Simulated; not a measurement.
Here is an unrelaxed guess for SrDy3Ru.

```cif
data_structure
_symmetry_space_group_name_H-M 'Pm-3m'
_symmetry_Int_Tables_number 221
_cell_length_a 4.6690
_cell_length_b 4.6690
_cell_length_c 4.6690
_cell_angle_alpha 90.000
_cell_angle_beta 90.000
_cell_angle_gamma 90.000
_cell_volume 101.78
loop_
_atom_site_label
_atom_site_type_symbol
_atom_site_symmetry_multiplicity
_atom_site_Wyckoff_symbol
_atom_site_fract_x
_atom_site_fract_y
_atom_site_fract_z
_atom_site_occupancy
Sr1 Sr 1 b 0.50000 0.50000 0.50000 1
Dy1 Dy 3 d 0.50000 0.00000 0.00000 1
Ru1 Ru 1 a 0.00000 0.00000 0.00000 1
```

Method: DFT PBE, scalar-relativistic, plane waves, PAW, and for the lanthanide a 4f-in-core norm-conserving potential. Settings: cutoff 630 eV, Γ-centred mesh 4×4×4 on the computed 5-atom cell, Gaussian smearing of 0.10 eV; no spin polarisation.

Energies over the elements count from the elements' standard structures at the same level, with no fitted energy shifts.

**Question.** How far from equilibrium is it?

**Answer.** The pressure is 50.6 GPa (it wants to expand), the largest force is 0.00 eV/Å (symmetry fixes the atoms), and the energy is +1.25 eV/atom against the elements. The shortest distance is 2.33 Å.

**Question.** How much does it gain on relaxing, and where does it end?

**Answer.** Relaxing gains about 1.4 eV/atom (the start's value is from the coarse mesh, so the gain is rough) in 11 ionic steps and ends at −0.13 eV/atom on the finer mesh. The symmetry stays Pm-3m (No. 221). The end has the antiperovskite type. The volume per atom grows by 61.3 %, from 20.4 to 32.8 Å³. The shortest distance goes from 2.33 Å (Dy–Ru) to 2.74 Å (Dy–Ru). Conventional cell: a = 5.475 Å. Sr is surrounded by 12 Dy at 3.87 Å; Dy is surrounded by 2 Ru at 2.74 Å, 4 Sr at 3.87 Å and 8 Dy at 3.87 Å; around Ru lie 6 Dy at 2.74 Å.

The last run used an 8×8×8 mesh for its 5-atom cell and Gaussian smearing of 0.10 eV. Trial moments died out on the coarse mesh, so the last step has no spin; another magnetic start might hold. The relaxation can't lower the symmetry of the start. Symmetry constrained the relaxation, so the result can be a saddle point.

The lanthanide is trivalent by construction, without f bands, f moments or other valences. The reference runs of the other elements, and any phases without the lanthanide, used 420 eV, which shifts energies against them by under 10 meV/atom. The lanthanide's reference is the lowest of its hcp, dhcp and fcc cells.

Wall-clock times with 5 atoms in the input, where recorded: PBE single point (2 runs), 4.8 to 21 s each; PBE cell relaxation (2 runs), 47 to 51 s each. They ran on one thread of Arm Neoverse V2. Launch command: `dft run input.yaml --threads 1 --pin off --max-ram 2560MiB --backend cpu --events-out ev --progress --plain --runs-dir out`. The times give a sense of scale, and aren't a controlled comparison. The hosts were shared, and the program was a development build.
